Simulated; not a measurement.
## Formation energy of CaSe

```
CELL_PARAMETERS angstrom
0.00000 2.96738 2.96738
2.96738 0.00000 2.96738
2.96738 2.96738 0.00000
ATOMIC_POSITIONS crystal
Ca 0.00000 0.00000 0.00000
Se 0.50000 0.50000 0.50000
```

The cell comes from a relaxation on PAW files under the same functional, begun from a database entry that needn't be the ground state.

All numbers are r²SCAN results (scalar-relativistic) from the program, with a Γ-centred 9×9×9 k mesh, Fermi–Dirac smearing of 0.02 eV, no spin polarisation. Methods: LAPW: all electrons, basis error target 0.5 meV/atom; PAW: frozen-core files, cutoff 500 eV.

The elements are taken as Ca fcc, Se trigonal Se, each relaxed on PAW files under the same functional and computed by the same method as the compound; zero-point and thermal terms are left out. The functional lacks long-range dispersion, which matters for the layered or molecular reference states.

The PAW files were made under PBE.

(1) What is the formation energy by LAPW, and how far do the other methods lie from it?

(2) Give the LAPW value for one formula unit in kJ/mol.

Results:

(1) -2.323 eV/atom; PAW -1.3 meV/atom. The compound is bound against these elements; other compounds of the system weren't compared.

(2) -2.323 eV/atom × 2 atoms × 96.485 kJ/(mol·eV) = -448.3 kJ/mol, at zero temperature and without zero-point motion.

Run times: of two timed runs behind this (inputs of 2 atoms), the shorter took 6.3 s of wall time and the longer 17 s, on one thread of Arm Neoverse V1. Launch command: `dft run input.yaml --threads 1 --pin off --max-ram 2048MiB --backend cpu --events-out ev --progress --plain --runs-dir out`. The hosts were shared, so the times are rough. The program was a development build.
